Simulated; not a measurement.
# Heating and cooling a random packing of Ge$_{16}$As$_{9}$

A packing of 25 atoms, thrown in at random and pushed apart as soft spheres with like charges further apart (9 As, 16 Ge) went through Langevin stages in a fixed cell of 25.20 Å³/atom, at one k point, without spin and with a Fermi–Dirac width of kT (0.05 eV at least). All numbers below come from an electronic-structure code, DFT PBE, scalar-relativistic, plane waves, PAW.

```
thermostat (K) duration (fs) friction (1/fs) cutoff (eV) mean T (K) mean P (GPa) mean square displacement (Å²)
          3000             72            0.030          320        3289           5.1                           0.28
          3000             96            0.030          420        3194           5.4                           0.37
          2160             90            0.030          420        2447           1.1                           0.32
          1200            105            0.030          420        1360           0.0                           0.18
           300            138            0.030          420         276          -0.8                           0.06
```

Means run over the second half of a stage; pressure includes the kinetic part; displacements count from the stage's start, the atoms' common shift taken off. In so short a run the atoms moved about a bond length or less in the hot stages, so this is an annealed packing, not a quenched equilibrium liquid.

Cell and atoms were then relaxed on coarser meshes and computed once more: Settings: cutoff 420 eV, Γ-centred mesh 3×3×3 on the computed 25-atom cell, Gaussian smearing of 0.10 eV; no spin polarisation.

What structure is left?

One draw of many: 22.66 Å³/atom with no gap on the mesh, 0.24 eV/atom above the elements' standard states (static lattices, no corrections for gases) (a random packing after short dynamics, relaxed).

Counting as bonded all pairs within 1.2 times the summed covalent radii:

```json
{"atom → neighbour": "As → As", "mean count": "1.56", "mean length (Å)": "2.56", "spread (Å)": "0.07"}
{"atom → neighbour": "As → Ge", "mean count": "2.11", "mean length (Å)": "2.61", "spread (Å)": "0.08"}
{"atom → neighbour": "Ge → As", "mean count": "1.19", "mean length (Å)": "2.61", "spread (Å)": "0.08"}
{"atom → neighbour": "Ge → Ge", "mean count": "2.88", "mean length (Å)": "2.67", "spread (Å)": "0.10"}
```

Angles between all pairs of such bonds at an atom (mean ± spread): 102 ± 21° at As, 105 ± 23° at Ge.

```xyz
25
Lattice="9.3930 0.1074 -0.0811 0.1535 7.8564 0.0041 0.0145 0.0173 7.6780" Properties=species:S:1:pos:R:3 pbc="T T T"
Ge    6.0002    6.9347    4.8124
Ge    5.8639    4.3526    4.0283
Ge    2.4404    2.9109    5.8739
Ge    5.9564    6.9611    2.0599
Ge    9.2548    1.3495    1.3580
Ge    0.7380    5.7493    3.3364
Ge    6.9943    0.6795    0.2751
Ge    7.7997    5.1662    2.4858
Ge    3.7572    1.8292    3.9778
Ge    8.8459    3.7538    0.6405
Ge    7.4530    4.3237    6.2365
Ge    5.3348    5.2099    0.1695
Ge    2.3543    0.4219    2.0605
Ge    6.1899    1.7124    5.2167
Ge    8.3111    6.7214    6.5823
Ge    3.4904    5.8857    3.0849
As    5.3214    2.9995    1.4100
As    2.9148    3.3389    2.0909
As    8.4527    1.6757    3.7827
As    0.5359    7.6651    5.0664
As    3.4717    7.2580    5.2838
As    0.9531    5.6806    0.4433
As    0.1440    3.6170    4.8476
As    3.6279    1.5996    0.1122
As    3.0303    5.2048    6.7411
```

The final mesh leaves forces up to 0.38 eV/Å and stresses up to 0.3 GPa: the relaxation ran on a coarser mesh, so the cell's shape, its bonds and its energy belong partly to that mesh.

The relaxation stopped before its thresholds.

The k mesh is coarse.

Cost: 6 runs of about 59 core-minutes in all (earlier runs that led there not counted), on Arm Neoverse V2 (shared hosts).